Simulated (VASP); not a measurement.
The system is DyN.

```xyz
2
Lattice="0.0000 2.7009 2.7009 2.7009 0.0000 2.7009 2.7009 2.7009 0.0000" Properties=species:S:1:pos:R:3 pbc="T T T"
Dy    0.0000    0.0000    0.0000
N     1.3505    1.3505    1.3505
```

The cell comes from a database or a generator and needn't be the stable form of this composition.

Base run:

- Program: VASP 6.6.1
- Functional: LDA
- Potentials or basis: VASP PAW PBE potentials, release 64 (Dy, N)
- Cutoff: 520 eV
- k mesh: 6 × 6 × 6
- Occupations: gaussian, width 0.05 eV
- Spin: collinear spin, ferromagnetic start
- Starting moments: [5.0, 0.0] μB
- Hubbard terms: Dy f U = 7 eV

Its results: pressure -10.8 GPa; site moments Dy +4.71; N +0.15 μB.

**Question.** The run is repeated on the same cell with these changes: hubbard terms from Dy f U = 7 eV to Dy f U = 5 eV; fixed moment from none to 4 μB. What comes out?

**Answer.** Pressure -9.6 GPa; site moments Dy +4.50; N -0.34 μB.

Caveats: the magnetic or orbital state may not be the lowest; the PAW data sets were made with another functional, which shifts forces and pressure a little; the total moment is fixed, so each spin has its own Fermi level (some runs).

Of two timed runs behind this (LDA+U single point; inputs of 2 atoms), the shorter took 84 s of wall time and the longer 2.3 min, on one MPI rank of AMD EPYC 7R43 (Zen 3). Launch command: `mpirun -np 1 vasp_std > vasp.out`. The hosts were shared with other jobs.
